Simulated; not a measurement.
Level of theory: DFT PBE, scalar-relativistic, plane waves, PAW. All cells share a 420 eV cutoff and Γ-centred k meshes spaced at most about 0.3 Å⁻¹ (about 0.25 or finer for metals, 2π included). No spin polarisation.

Temperature and zero-point effects are left out.

Two relaxed structures of HfBi₂O₂:

A.

```yaml
crystal:
  lattice:
    - [-2.02021, 2.02021, 6.45332]
    - [2.02021, -2.02021, 6.45332]
    - [2.02021, 2.02021, -6.45332]
  atoms:
    - { symbol: Hf, position: [0.00000, 0.00000, 0.00000] }
    - { symbol: Bi, position: [0.37840, 0.37840, 0.00000] }
    - { symbol: Bi, position: [0.62160, 0.62160, 0.00000] }
    - { symbol: O, position: [0.15450, 0.15450, 0.00000] }
    - { symbol: O, position: [0.84550, 0.84550, 0.00000] }
```

B.

```yaml
crystal:
  lattice:
    - [3.72072, 0.00000, 0.00000]
    - [-1.86036, 3.22224, 0.00000]
    - [0.00000, 0.00000, 9.74433]
  atoms:
    - { symbol: Hf, position: [0.00000, 0.00000, 0.00000] }
    - { symbol: Bi, position: [0.00000, 0.00000, 0.65922] }
    - { symbol: Bi, position: [0.00000, 0.00000, 0.34078] }
    - { symbol: O, position: [0.33333, 0.66667, 0.00000] }
    - { symbol: O, position: [0.66667, 0.33333, 0.00000] }
```

Problem. Which form is favoured at zero pressure, and by what margin per atom?

Solution. B is lower, by 234 meV/atom. A has space group I4/mmm (No. 139), 21.1 Å³/atom and no gap on its mesh; B has space group P6/mmm (No. 191), 23.4 Å³/atom and no gap. Counting O atoms around Bi and Hf (those within 1.25 times the shortest such distance or 1.15 times the sum of covalent radii; the shortest distance is added where it is long for a bond), A has Hf 2, Bi 5 from 2.9 Å and B has Hf 6, Bi 6 from 4.0 Å. The lower one is the more open, so pressure narrows the difference. In A, Hf is surrounded by 2 O at 1.99 Å and 8 Bi at 3.26 Å; around Bi lie 5 O at 2.89 Å, 1 Bi at 3.14 Å and 4 Hf at 3.26 Å; O has 1 Hf at 1.99 Å and 5 Bi at 2.89 Å. In B, Hf has 6 O at 2.15 Å and 2 Bi at 3.32 Å; Bi has 1 Bi at 3.10 Å, 1 Hf at 3.32 Å, 6 Bi at 3.72 Å and 6 O at 3.95 Å; O has 3 O at 2.15 Å, 3 Hf at 2.15 Å, 6 O at 3.72 Å and 6 Bi at 3.95 Å. Both come from invented guesses. The lowest form computed isn't among them: it has space group P-6m2 (No. 187), 21.0 Å³/atom and lies 0.44 eV/atom below the best shown.

These runs have no spin–orbit coupling, which can matter for Bi and Hf. Cells relaxed within their symmetry can be saddle points. Some types were kept out of the candidates beforehand, so the set may lack a known form.
